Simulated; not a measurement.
Density of states of a AgAu cell (elements on a hcp lattice, relaxed), per eV and atom, broadened by Gaussian smearing of width 0.1 eV and averaged over bins of 0.2 eV, from 8 eV under the Fermi level at most up to where the solved bands end.

All numbers below come from DFT PBE, scalar-relativistic, plane waves, PAW.

Cutoff 420 eV; k points 5×5×5 on the computed 20-atom cell (Γ-centred); Gaussian smearing, width 0.10 eV; no spin polarisation.

```yaml
crystal:
  lattice:
    - [4.37103, -2.50025, -4.83139]
    - [4.35792, -2.48212, 4.81031]
    - [-1.54060, -7.61514, -0.01272]
  atoms:
    - { symbol: Ag, position: [0.14101, 0.39057, 0.60253] }
    - { symbol: Ag, position: [0.64103, 0.89048, 0.60163] }
    - { symbol: Ag, position: [0.44097, 0.69135, 0.40212] }
    - { symbol: Ag, position: [0.83995, 0.09049, 0.80271] }
    - { symbol: Ag, position: [0.74227, 0.99112, 0.20155] }
    - { symbol: Ag, position: [0.54066, 0.79078, 0.00183] }
    - { symbol: Ag, position: [0.34133, 0.58965, 0.80117] }
    - { symbol: Ag, position: [0.05791, 0.80921, 0.59966] }
    - { symbol: Ag, position: [0.95860, 0.70874, 0.99784] }
    - { symbol: Ag, position: [0.25915, 0.00847, 0.79827] }
    - { symbol: Au, position: [0.94283, 0.19011, 0.40235] }
    - { symbol: Au, position: [0.24060, 0.49340, 0.20222] }
    - { symbol: Au, position: [0.04120, 0.29081, 0.00081] }
    - { symbol: Au, position: [0.85728, 0.60996, 0.39853] }
    - { symbol: Au, position: [0.55982, 0.30823, 0.59715] }
    - { symbol: Au, position: [0.35898, 0.10594, 0.40077] }
    - { symbol: Au, position: [0.15891, 0.90654, 0.19848] }
    - { symbol: Au, position: [0.75843, 0.51005, 0.79898] }
    - { symbol: Au, position: [0.65662, 0.40989, 0.19787] }
    - { symbol: Au, position: [0.45842, 0.20607, 0.99894] }
```

| E − E_F (eV) | total | Ag 4d | Au 5d | Au 6s | Ag 5s |
| --- | --- | --- | --- | --- | --- |
| -7.95 | 0.100 | 0.001 | 0.002 | 0.067 | 0.028 |
| -7.75 | 0.114 | 0.002 | 0.003 | 0.078 | 0.029 |
| -7.55 | 0.092 | 0.003 | 0.003 | 0.065 | 0.019 |
| -7.35 | 0.109 | 0.004 | 0.005 | 0.070 | 0.027 |
| -7.15 | 0.160 | 0.008 | 0.010 | 0.097 | 0.041 |
| -6.95 | 0.185 | 0.013 | 0.017 | 0.108 | 0.044 |
| -6.75 | 0.212 | 0.022 | 0.030 | 0.111 | 0.045 |
| -6.55 | 0.383 | 0.071 | 0.096 | 0.158 | 0.053 |
| -6.35 | 0.874 | 0.235 | 0.322 | 0.223 | 0.088 |
| -6.15 | 1.337 | 0.437 | 0.566 | 0.207 | 0.120 |
| -5.95 | 1.712 | 0.657 | 0.760 | 0.137 | 0.151 |
| -5.75 | 2.231 | 1.000 | 0.959 | 0.085 | 0.177 |
| -5.55 | 2.222 | 1.084 | 0.931 | 0.059 | 0.134 |
| -5.35 | 2.505 | 1.285 | 1.055 | 0.056 | 0.089 |
| -5.15 | 2.300 | 1.228 | 0.945 | 0.040 | 0.066 |
| -4.95 | 2.531 | 1.399 | 1.022 | 0.037 | 0.049 |
| -4.75 | 2.209 | 1.246 | 0.864 | 0.035 | 0.044 |
| -4.55 | 2.943 | 1.727 | 1.105 | 0.041 | 0.046 |
| -4.35 | 3.059 | 1.774 | 1.165 | 0.043 | 0.050 |
| -4.15 | 3.109 | 1.773 | 1.202 | 0.049 | 0.053 |
| -3.95 | 3.084 | 1.693 | 1.262 | 0.044 | 0.051 |
| -3.75 | 2.618 | 1.347 | 1.151 | 0.038 | 0.048 |
| -3.55 | 2.235 | 1.116 | 1.014 | 0.033 | 0.042 |
| -3.35 | 2.147 | 1.091 | 0.965 | 0.030 | 0.034 |
| -3.15 | 2.062 | 1.052 | 0.934 | 0.028 | 0.027 |
| -2.95 | 2.214 | 1.098 | 1.042 | 0.029 | 0.027 |
| -2.75 | 2.444 | 1.075 | 1.290 | 0.033 | 0.031 |
| -2.55 | 2.477 | 0.871 | 1.529 | 0.033 | 0.030 |
| -2.35 | 2.422 | 0.624 | 1.715 | 0.036 | 0.034 |
| -2.15 | 1.677 | 0.309 | 1.277 | 0.040 | 0.039 |
| -1.95 | 0.567 | 0.080 | 0.401 | 0.042 | 0.038 |
| -1.75 | 0.260 | 0.039 | 0.131 | 0.043 | 0.038 |
| -1.55 | 0.304 | 0.045 | 0.130 | 0.056 | 0.057 |
| -1.35 | 0.290 | 0.043 | 0.104 | 0.068 | 0.056 |
| -1.15 | 0.254 | 0.035 | 0.080 | 0.060 | 0.057 |
| -0.95 | 0.242 | 0.030 | 0.069 | 0.060 | 0.060 |
| -0.75 | 0.291 | 0.034 | 0.072 | 0.082 | 0.064 |
| -0.55 | 0.282 | 0.031 | 0.063 | 0.072 | 0.072 |
| -0.35 | 0.254 | 0.026 | 0.051 | 0.067 | 0.065 |
| -0.15 | 0.287 | 0.026 | 0.049 | 0.081 | 0.065 |
| 0.05 | 0.290 | 0.025 | 0.047 | 0.075 | 0.073 |
| 0.25 | 0.266 | 0.021 | 0.039 | 0.062 | 0.071 |
| 0.45 | 0.274 | 0.018 | 0.032 | 0.065 | 0.059 |
| 0.65 | 0.318 | 0.020 | 0.035 | 0.076 | 0.072 |
| 0.85 | 0.252 | 0.015 | 0.028 | 0.058 | 0.067 |
| 1.05 | 0.249 | 0.014 | 0.024 | 0.055 | 0.060 |
| 1.25 | 0.272 | 0.014 | 0.023 | 0.060 | 0.057 |
| 1.45 | 0.225 | 0.011 | 0.019 | 0.056 | 0.048 |
| 1.65 | 0.333 | 0.016 | 0.027 | 0.081 | 0.075 |
| 1.85 | 0.327 | 0.015 | 0.025 | 0.073 | 0.081 |

The columns after the total are the largest Löwdin projections on the valence shells of the potentials, so they needn't add up, and the weight of a shell that a potential lacks goes to other orbitals. The cell has no gap on the mesh.

Spin-orbit coupling is left out, which matters for the bands of heavy elements.

Cost: 2 runs of about 20 core-minutes in all (earlier runs that led there not counted), on Arm Neoverse V2 (shared hosts).